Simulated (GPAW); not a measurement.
Wanted: an ASE script for a GPAW 26.7.0 run.

```yaml
Task: relaxation of cell and atoms
Functional: revPBE
Dispersion: D3(BJ)+ATM
Potentials_or_basis: the program's PAW data sets (release 1.2.1) made for this functional
Cutoff: 800 eV
Basis: pw
k_mesh: 11 × 11 × 16
Occupations: fermi-dirac, width 0.05 eV
Spin: no spin polarisation
Maxiter: 150
Optimizer: BFGS
Fmax: 0.02 eV/Å
Max_steps: 60
Convergence: density=1e-05 forces=0.0001
```

The structure of B lies in B.xyz:

```xyz
1
Lattice="2.3461100000 0.0000000000 0.0000000000 0.0000000000 2.3461100000 0.0000000000 0.0000000000 0.0000000000 1.5857900000" Properties=species:S:1:pos:R:3 pbc="T T T"
B      1.1730550000      1.1730550000      0.7928950000
```

The cell was built by a generator and needn't be a form met in nature.

The input as run:

run.py

```python
from ase.calculators.mixing import SumCalculator
from ase.filters import FrechetCellFilter
from ase.io import read, write
from ase.optimize import BFGS
from dftd3.ase import DFTD3
from gpaw import GPAW, PW

atoms = read('B.xyz')

calc = GPAW(mode=PW(800),
            xc='revPBE',
            kpts={'size': (11, 11, 16), 'gamma': True},
            occupations={'name': 'fermi-dirac', 'width': 0.05},
            nbands=7,
            convergence={'density': 1e-05, 'forces': 0.0001},
            maxiter=150,
            txt='gpaw.txt')
atoms.calc = SumCalculator([calc, DFTD3(damping='d3bj', params_tweaks=dict(method='revpbe', atm=True))])
opt = BFGS(FrechetCellFilter(atoms), trajectory='relax.traj', logfile='-')
done = opt.run(fmax=0.02, steps=60)
calc.write('gs.gpw')
write('result.traj', atoms)
print('Converged:', done)
print('Cell:', atoms.cell.cellpar().round(4))
print('Volume:', round(atoms.get_volume(), 4))
print(atoms.get_scaled_positions().round(5))
```

Potentials or basis: the program's PAW data sets (release 1.2.1) made for this functional, pw.

Run with:

```console
$ OMP_NUM_THREADS=1 python run.py
```

Results of the run:

```json
{
  "Relaxed volume": "9.61 Å³/atom",
  "Relaxed cell": "a = 2.460 Å, b = 2.460 Å, c = 1.588 Å, α = 90.00°, β = 90.00°, γ = 90.00°",
  "Space group after relaxing (to 0.05 Å)": "P4/mmm (No. 123)",
  "Energy gained by relaxing": "49.0 meV/atom",
  "Ionic steps": "6",
  "Pressure after relaxing": "0.1 GPa",
  "Band gap on the k mesh": "none (metal or under the smearing width)",
  "Dispersion energy per atom": "-0.494 eV"
}
```

Caveat: the real-space grid changes only in steps as the cell moves; pairwise dispersion overbinds metals, which lowers pressure and volume.

Run time: 79 s on 1 thread of Arm Neoverse V1 (shared host), peak memory 0.18 GiB.
